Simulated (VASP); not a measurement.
Set up this calculation in VASP 6.6.1, as the native input.

* Task: single point
* Functional: PBE
* Potentials or basis: VASP PAW PBE potentials, release 64 (Cr_pv, I)
* Cutoff: 520 eV
* k mesh: 5 × 5 × 5
* Occupations: gaussian, width 0.05 eV
* Spin: collinear spin, antiferromagnetic start
* Starting moments: [3.0, -3.0, 0.0, 0.0, 0.0, 0.0] μB
* Hubbard terms: Cr d U = 7 eV
* Supercell matrix: [1, 1, 0, -1, 1, 0, 0, 0, 1]
* Further INCAR settings: ALGO = Normal; EDIFF = 1e-06

The structure of CrI2 lies in POSCAR:

```
CrI2
1.0
    3.5951417000      3.5951417000      7.1902834000
    3.5951417000     -3.5951417000      0.0000000000
    3.5951417000      3.5951417000      0.0000000000
Cr I
2 4
Direct
    0.0000000000      0.0000000000      0.0000000000
    0.5000000000      0.5000000000      0.0000000000
    0.2500000000      0.0000000000      0.2500000000
    0.7500000000      0.5000000000      0.2500000000
    0.7500000000      0.0000000000      0.7500000000
    0.2500000000      0.5000000000      0.7500000000
```

Measurements of this composition are mostly on another form, of space group No. 36.

One way to write it, as run:

INCAR

```
SYSTEM = CrI2
PREC = Accurate
ENCUT = 520
EDIFF = 1E-6
ISMEAR = 0
SIGMA = 0.05
LREAL = .False.
LASPH = .True.
NELM = 150
ALGO = Normal
ISIF = 2
LWAVE = .False.
LCHARG = .False.
ISPIN = 2
MAGMOM = 3 -3 0 0 0 0
LORBIT = 11
LMAXMIX = 4
LDAU = .True.
LDAUTYPE = 2
LDAUL = 2 -1
LDAUU = 7 0
LDAUJ = 0 0
LDAUPRINT = 1
GGA = PE
```

KPOINTS

```
regular mesh
0
Gamma
  5 5 5
  0 0 0
```

Potentials or basis: VASP PAW PBE potentials, release 64 (Cr_pv, I).

Launch:

```bash
$ cat potpaw_PBE.64/Cr_pv/POTCAR potpaw_PBE.64/I/POTCAR > POTCAR
$ mpirun -np 1 vasp_std > vasp.out
```

It gave:

```yaml
Pressure: 3.8 GPa
Band_gap_on_the_k_mesh: none (metal or under the smearing width)
Net_moment: 0.00 μB per cell
Site_moments: Cr +4.32, -4.32; I +0.00 μB
Valence_electrons_inside_the_program's_atomic_spheres: Cr 10.57; I 4.30
```

It took 5.8 min on 1 thread of Intel(R) Xeon(R) Platinum 8259CL CPU @ 2.50GHz (Skylake/Cascade Lake) (shared host), peak memory 0.48 GiB.
